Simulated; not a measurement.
What DFT gives for Ag$_{5}$Pb$_{2}$O$_{6}$F

```xyz
14
Lattice="5.9615 0.0104 -0.0375 -2.9717 5.1938 0.0720 -0.0405 0.0665 6.4974" Properties=species:S:1:pos:R:3 pbc="T T T"
Ag    2.9480    0.0770    6.4586
Ag    4.3950    2.6539    6.4829
Ag    1.4558    2.5277    0.0190
O    -0.7998    5.2410    4.4941
O     4.7604    2.0076    4.4928
O     1.8306    3.2798    4.5111
O     4.1001    3.2466    2.0255
O     0.7271    5.1793    2.1055
O     1.1261    1.9618    2.0560
Ag    0.0252    0.0357    1.5814
Ag    0.0037    0.1039    4.9483
Pb    3.0104    1.7402    3.2419
Pb   -0.0700    3.4707    3.3255
F     1.8686    1.2751    4.9468
```

Level: PBE, no spin polarisation; 420 eV; 4×4×3 (shifted by 0.5, 0.5, 0 steps) mesh; fermi-dirac occupations (width 0.1 eV); the program, fixed geometry.

(1) Metal or insulator?

(2) Where is the largest force?

(3) What is the formation energy?

(4) Describe some of the short contacts.

Origin: a cell with a point defect, so it need not be a known compound. Caveats: the k mesh is coarse if the cell is a metal; atoms or cell far from equilibrium; the gap is not wide against the smearing.

Answers

(1) Counting bands on this mesh leaves a gap of 0.20 eV, but it is narrow, so a finer mesh and a narrower smearing would have to settle it.

(2) The largest is on O4: 10.74 eV/Å, components (2.20, -9.98, -3.30). It makes 175° with the line to a nearest neighbour, F14 at 1.37 Å, pointing away from it.

(3) 0.01 eV an atom against the elements' usual phases (free molecules for gases, crystals otherwise, with no correction for O₂ or N₂), too near zero to call. Relaxing would lower it.

(4) O–F at 1.37 Å: least valence density 2.20 e/Å³ and ELF 0.55 there. Ag–F at 2.10 Å: least valence density 0.52 e/Å³ and ELF 0.11 there. Pb–F at 2.10 Å: least valence density 0.59 e/Å³ and ELF 0.14 there. These are pseudo-fields; inside the PAW spheres they differ from the all-electron ones.

The run behind this (14 atoms in its input) took 72 s (wall time) on 2 threads (processor not recorded). The program was a development build.
